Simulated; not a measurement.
Method: DFT PBE, scalar-relativistic, plane waves, PAW. All cells share a 420 eV cutoff and Γ-centred k meshes spaced about 0.3 Å⁻¹ or finer (0.25 for metals, 2π included). No spin polarisation.

Temperature and zero-point effects are left out.

Two relaxed structures of Sb₂Te₃O₂:

A.

Space group P-4m2 (No. 115). a = 3.818 Å, b = 3.818 Å, c = 11.399 Å, α = 90.00°, β = 90.00°, γ = 90.00°
| atom | site | symmetry | x | y | z |
| --- | --- | --- | --- | --- | --- |
| Sb | 2g | 2mm. | 0.5000 | 0.0000 | 0.8895 |
| Te | 2g | 2mm. | 0.5000 | 0.0000 | 0.2826 |
| Te | 1d | -4m2 | 0.0000 | 0.0000 | 0.5000 |
| O | 1a | -4m2 | 0.0000 | 0.0000 | 0.0000 |
| O | 1b | -4m2 | 0.5000 | 0.5000 | 0.0000 |

B.

Space group I4/mmm (No. 139). a = 3.825 Å, b = 3.825 Å, c = 20.898 Å, α = 90.00°, β = 90.00°, γ = 90.00°
```
atom  site  symmetry       x       y       z
  Sb    4e       4mm  0.0000  0.0000  0.1898
  Te    4e       4mm  0.0000  0.0000  0.4059
  Te    2a     4/mmm  0.0000  0.0000  0.0000
   O    4d      -4m2  0.5000  0.0000  0.2500
```

Question: Which would you expect to be lower, and how large is the difference?

Answer: They are level within the accuracy (under 1 meV/atom apart). A has space group P-4m2 (No. 115), 23.7 Å³/atom and no gap on its mesh; B has space group I4/mmm (No. 139), 21.8 Å³/atom and no gap. In A, Sb has 4 O at 2.29 Å and 4 Te at 3.34 Å; Te on a site of symmetry 2mm has 2 Te at 3.13 Å, 4 Sb at 3.34 Å, 4 O at 3.74 Å and 4 Te at 3.82 Å; O on its first site is surrounded by 4 Sb at 2.29 Å, 4 O at 2.70 Å and 4 Te at 3.74 Å; 2 more sites not described. In B, around Sb lie 4 O at 2.29 Å, 4 Te at 3.36 Å, 8 Sb at 3.69–3.82 Å and 1 Te at 3.97 Å; Te on a site of symmetry 4mm has 4 Te at 3.34 Å, 4 Sb at 3.36 Å, 4 O at 3.78 Å and 5 Te at 3.82–3.93 Å; around O lie 4 Sb at 2.29 Å, 4 O at 2.70 Å and 4 Te at 3.78 Å; 1 more site not described. Both come from trial cells of a structure search, whose lowest cell (Cm, 33.5 Å³/atom) lies 62 meV/atom below the lower of the two.

For metals, differences of a few meV/atom aren't resolved. These runs have no spin–orbit coupling, which can matter for Sb and Te. Cells relaxed within their symmetry can be saddle points. Some candidate types were left out of the draw beforehand, so a known form may be missing.

Timing: 3 of the runs behind this (PBE cell relaxation; inputs of 7 atoms) took 4.8 to 15 min of wall time each, on 1 to 4 threads of Intel Xeon at 2.5 GHz (Skylake/Cascade Lake). Launch command of the longest: `dft run input.yaml --threads 1 --pin off --max-ram 2560MiB --backend cpu --events-out ev --progress --plain --runs-dir out`. The hosts were shared, so the times are rough. The program was a development build.
